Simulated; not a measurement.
TaC: levels along high-symmetry lines

```xyz
2
Lattice="0.0000 2.4147 2.4147 2.4147 0.0000 2.4147 2.4147 2.4147 0.0000" Properties=species:S:1:pos:R:3 pbc="T T T"
Ta    0.0000    0.0000    0.0000
C     1.2074    1.2074    1.2074
```

Atom numbers follow the list: Ta1, C2.

The cell was built from the zincblende type and relaxed in the same program, and has space group F-43m; it needn't be a known or the stable phase.

Spin polarisation is left out, and whether a magnetic state lies lower isn't shown here.

Spin–orbit coupling is left out, though it moves levels of the heavy atoms by tenths of an eV or more.

Method: DFT, PBE, all-electron LAPW, scalar-relativistic.

Sampling and basis: a Γ-centred 12×12×12 k mesh, Fermi–Dirac smearing of 0.03 eV, basis error target 1 meV/atom, no spin polarisation.

Points in fractions of the reciprocal vectors of this cell: Γ (0, 0, 0), X (-0.5, -0.5, 0), U (-0.375, -0.375, 0.25), K (-0.375, 0, 0.375), L (0, 0, 0.5), W (-0.5, -0.25, 0.25). The path joins them by straight lines in the order Γ–X–U–K–Γ–L–W–X; legs that retrace an earlier one aren't tabulated. Energies are in eV from the Fermi level.

**Question.** Is there a gap?

**Answer.** none: with an odd electron count and no spin polarisation the bands can't all be full, a metal in this set-up (spin order or a larger cell could open a gap).

**Question.** List the levels between -8 and 3.5 eV at the symmetry points.

**Answer.** 
Γ: -4.47 (×3), 1.31 (×2), 2.64
X: -6.25, -1.81 (×2), -1.25, 2.72, 2.94
U: -5.42, -2.78, -2.46, -1.32, 1.81, 2.67
K: -5.42, -2.78, -2.46, -1.32, 1.81, 2.67
L: -4.74, -3.81 (×2), 2.14 (×2), 2.15
W: -4.89, -3.82, -1.95, -1.35, 1.39, 2.94

The run behind this (2 atoms in its input) took 48 s of wall time on one thread (processor not recorded). The program was a development build.
